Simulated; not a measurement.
This guess for Mo2Se2S is about to be relaxed.

```
Mo Se S
1.0
     3.31986    0.00000    0.00000
    -1.65993    2.87508    0.00000
     0.00000    0.00000   10.41924
Mo Se S
2 2 1
Direct
  0.33333 0.66667 0.84300
  0.33333 0.66667 0.15700
  0.00000 0.00000 0.67500
  0.00000 0.00000 0.32500
  0.00000 0.00000 0.00000
```

The calculation used DFT PBE, scalar-relativistic, plane waves, PAW. Cutoff 420 eV, Gaussian smearing, Γ-centred meshes. Cell and atoms relax first on a coarse mesh, the cell is then made exact in the group found at 0.06 to 0.08 Å, and last on a converged mesh; the steps can't lower the symmetry of their start. Collinear spin, starting moments Mo 1.0 (×2) μB; the moments died out early, so the last step has no spin.

A guess keeps its type if space group and coordination stay and the shape of the cell changes little (axis ratios within about 15 %, angles within 6°); the volume may change.

**Question.** Does it keep its structure type, or change into something else?

**Answer.** It keeps its type. The symmetry stays P-6m2 (No. 187). The volume per atom grows by 2.2 %, from 19.9 to 20.3 Å³. The shortest distance goes from 2.52 Å (Mo–S) to 2.44 Å (Mo–S). The ratio c/a of the conventional cell changes by a factor of 1.01. Counting neighbours within 15 % of an atom's shortest distance, the start has Mo 6, S 6, Se 3 and the end Mo 6, S 6, Se 3.

The last run used a 12×12×4 mesh (in the run's order of axes) for its 5-atom cell and Gaussian smearing of 0.10 eV. No dispersion correction is applied, so the spacing and binding between layers, chains or molecules are poorly described. A later test with randomly moved atoms came back to the same energy, though modes that don't fit the test's cell weren't probed. Another cell of the same search, in P1, lies 105 meV/atom lower, so this cell isn't the stable form at this level.

Run times: 3 of the runs behind this (PBE cell relaxation; inputs of 5 to 20 atoms) needed 13 s to 4.5 min of wall time each, on 1 to 4 threads of AMD EPYC 9R45 (Zen 5). Launch command of the longest: `dft run input.yaml --threads 4 --pin off --max-ram 10240MiB --backend cpu --events-out ev --progress --plain --runs-dir out`. The hosts were shared with other jobs. The program was a development build.
